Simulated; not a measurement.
input.yaml

```yaml
crystal:
  lattice:
    - [5.711785348, 0.0, 0.0]
    - [0.0, 5.711785348, 0.0]
    - [0.0, 0.0, 5.711785348]
  atoms:
    - { symbol: Sc, position: [0.0, 0.0, 1.0] }
    - { symbol: Sc, position: [0.5, 0.5, 0.5] }
    - { symbol: Sc, position: [0.25, 0.0, 0.5] }
    - { symbol: Sc, position: [0.75, 0.0, 0.5] }
    - { symbol: Sc, position: [0.5, 0.25, 1.0] }
    - { symbol: Sc, position: [0.5, 0.75, 0.0] }
    - { symbol: Sc, position: [1.0, 0.5, 0.25] }
    - { symbol: Sc, position: [1.0, 0.5, 0.75] }
hamiltonian:
  xc: lda
  pseudopotentials:
    kind: paw
    paw:
      Sc: "pseudopotentials/Sc.paw"
basis:
  ecutwfc: 420
  fft_grid_basis: typed
kpoints:
  mp_grid: { grid: [6, 6, 6], shift: [0, 0, 0] }
magnetization:
  spin_polarized: false
scf:
  occupations: { method: fermi_dirac, width: 0.1 }
```

Output

```
Warning: the record states the generating functional pbe (its physics header spells it `PBE`), which answers neither for hamiltonian.xc's functional nor for the lda family's — results may be inconsistent (PPs are generated against a specific XC)
Engine: dft, x86_64-unknown-linux-gnu
Pseudopotentials: kind: paw
Pseudopotential: Sc, paw, valence charge 11, recommended cutoff 420 eV (normal) 
Functional definition: SPW92
  exchange = slater_x
  correlation = pw_c
Crystal: 8 atoms, lattice volume = 186.344 Å³
Basis set: ecut = 420 eV, 3743 PW (Γ)
Bands: 53, of which v1, the nominal top of the filled ones, is band 44 counted from 1 (43 counted from 0)
Symmetry: 48 space group operations
Space group: Pm-3n (ITA 223), of the structure as read, at distance tolerance 5.7e-5 Å
k-points: 20 of 216
Non-local potential: Sc, projectors of the file, l = 0: 3, l = 1: 2, l = 2: 3, l = 3: 1
PAW form: soft (Blöchl's): semilocal exchange-correlation on the pseudo side does not see the compensation charge
PAW frozen core: Sc, regenerated for the run's functional, and the local potential with it (the file was generated under x = pbe(κ = 0.804, μ = 0.2195149727645171), c = pbe(β = 0.06672455060314922))
PAW one-centre angular grid: Sc, 590 points (default); XC on 64 Gauss nodes
Initial density: superposition of atomic densities (neutral atoms: chi_scale 0, normalization atom), corrected by the library's trained network
Initial wavefunctions: pseudopotential atomic-orbital guess
Functional: x = slater, c = lda
SCF iter   1: F=—  HF=-16710.451574 eV  |F-HF|=—  |Δ(HF+E_count)|=         —  Δρ=7.94e-3  dr2=1.80e-1  ethr=1.77e-3  ⟨swp⟩=5.8  Hψ=9089  notcnv=0
automatic band count: the SCF goes on with 62 bands, as 53 were too few: the levels above may hold too much charge
SCF iter   2: F=—  HF=-16710.440051 eV  |F-HF|=—  |Δ(HF+E_count)|=   1.15e-2  Δρ=3.99e-3  dr2=4.59e-2  ethr=2.04e-4  ⟨swp⟩=1.0  Hψ=1440  notcnv=0
SCF iter   3: F=—  HF=-16710.434240 eV  |F-HF|=—  |Δ(HF+E_count)|=   5.81e-3  Δρ=7.45e-4  dr2=1.66e-3  ethr=5.21e-5  ⟨swp⟩=2.0  Hψ=1381  notcnv=0
SCF iter   4: F=—  HF=-16710.433959 eV  |F-HF|=—  |Δ(HF+E_count)|=   2.81e-4  Δρ=3.00e-4  dr2=2.27e-4  ethr=1.88e-6  ⟨swp⟩=2.0  Hψ=1418  notcnv=0
SCF iter   5: F=—  HF=-16710.433911 eV  |F-HF|=—  |Δ(HF+E_count)|=   4.83e-5  Δρ=4.81e-5  dr2=6.39e-6  ethr=2.59e-7  ⟨swp⟩=2.0  Hψ=1461  notcnv=0
SCF iter   6: F=—  HF=-16710.433906 eV  |F-HF|=—  |Δ(HF+E_count)|=   5.23e-6  Δρ=9.25e-6  dr2=1.17e-7  ethr=7.26e-9  ⟨swp⟩=2.1  Hψ=1674  notcnv=0
SCF iter   7: F=-16710.433906 eV  HF=-16710.433906 eV  |F-HF|=4.29e-10  |Δ(HF+E_count)|=   1.14e-8  Δρ=1.63e-6  dr2=3.96e-9  ethr=1.14e-10  ⟨swp⟩=2.0  Hψ=2225  notcnv=0
SCF 1 converged in 7 iterations: F = -16710.433906 eV  dr2 = 3.96e-9
SCF converged after 7 iterations
Free energy (F): -16710.433906 eV
Harris-Foulkes:  -16710.433906 eV  (|F-HF|=4.29e-10)
Internal energy: -16709.644386 eV  (E = F + TS)
E sigma→0 (E₀):  -16710.039146 eV
Entropy (-TS):   -0.789520 eV (-98.690 meV/atom)
Fermi energy:    9.740580 eV
--- Per-component energies (eV) ---
  E_band       = -1284.177028
  E_kinetic    = 2090.253949
  E_local      = -6621.434979  (includes V_loc(G=0)·N_el)
  E_nonlocal   = 700.719286
  E_hartree    = 2256.751529
  E_xc         = -823.835807
  E_vxc        = -1026.953689  (∫ρ·V_xc dr)
  E_paw        = -7282.066363  (= ΣΔE_a)
  E_vpaw       = -940.266728  (= ΣTr[D̂ρ^β])
  E_aug_tail   = 0.000082  (compensation charges beyond the density's cutoff)
  E_ewald      = -7032.471465
  E_core_change = 2.439382  (= ΣΔE_core)
  E_smearing   = -0.789520  (= −TS)
  E_closure    = 0.000000  (closes the sum)
  Σ components = -16710.433906   (vs F -16710.433906, Δ=0.00e0)
```

Run time: the run behind this (8 atoms in its input) took 8.5 s (wall time) on 2 threads (processor not recorded). The program was a development build.
